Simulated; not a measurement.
This Cd4TeSe3 structure is the end of a relaxation. The cell was found from a structure generator's guess, not taken from experiment.

Method: DFT PBE, scalar-relativistic, plane waves, PAW. Cutoff 420 eV, Γ-centred mesh, Gaussian smearing, no spin polarisation.

```
Cd Te Se
1.0
    -3.15182    3.15182    6.29498
     3.15182   -3.15182    6.29498
     3.15182    3.15182   -6.29498
Cd Te Se
4 1 3
Direct
  0.61027 0.61027 0.47913
  0.13114 0.13114 0.52087
  0.86886 0.38973 0.00000
  0.38973 0.86886 0.00000
  0.00000 0.00000 0.00000
  0.50000 0.50000 0.00000
  0.75000 0.25000 0.50000
  0.25000 0.75000 0.50000
```

The zero of energy is the elements' standard structures at the same level; no fitted shifts are applied.

Question: What space group does it have?

Answer: I-42m (No. 121), with Te and Se ordered on zinc blende sites. Conventional cell: a = 6.304 Å, c = 12.590 Å. Cd is surrounded by 3 Se at 2.69–2.70 Å and 1 Te at 2.84 Å; Te has 4 Cd at 2.84 Å; Se on a site of symmetry -42m has 4 Cd at 2.69 Å; Se on a site of symmetry -4 has 4 Cd at 2.70 Å.

Question: What is its formation energy per atom?

Answer: −0.583 eV/atom. Whether it is stable depends on the other phases of the system, which aren't compared here.

Question: Is it a metal?

Answer: No, the gap on the 8×8×8 mesh is 0.47 eV.

The last run used an 8×8×8 mesh for its 8-atom cell and Gaussian smearing of 0.02 eV. Spin–orbit coupling, which can matter for Te, is left out. Kohn–Sham gaps at this level usually fall short of measured ones. The missing spin–orbit coupling can work the other way here. The reference forms of Se and Te are held partly by dispersion forces, which this level lacks. Symmetry constrained the relaxation, so the result can be a saddle point.

Wall-clock times with 8 atoms in the input, where recorded: PBE single point, 47 s; PBE cell relaxation (2 runs), 3.7 to 15 min each. They ran on one thread of Intel Xeon at 2.5 GHz (Skylake/Cascade Lake). Launch command: `dft run input.yaml --threads 1 --pin off --max-ram 2560MiB --backend cpu --events-out ev --progress --plain --runs-dir out`. The times give a sense of scale, and aren't a controlled comparison. The hosts were shared, so the times are rough. The program was a development build.
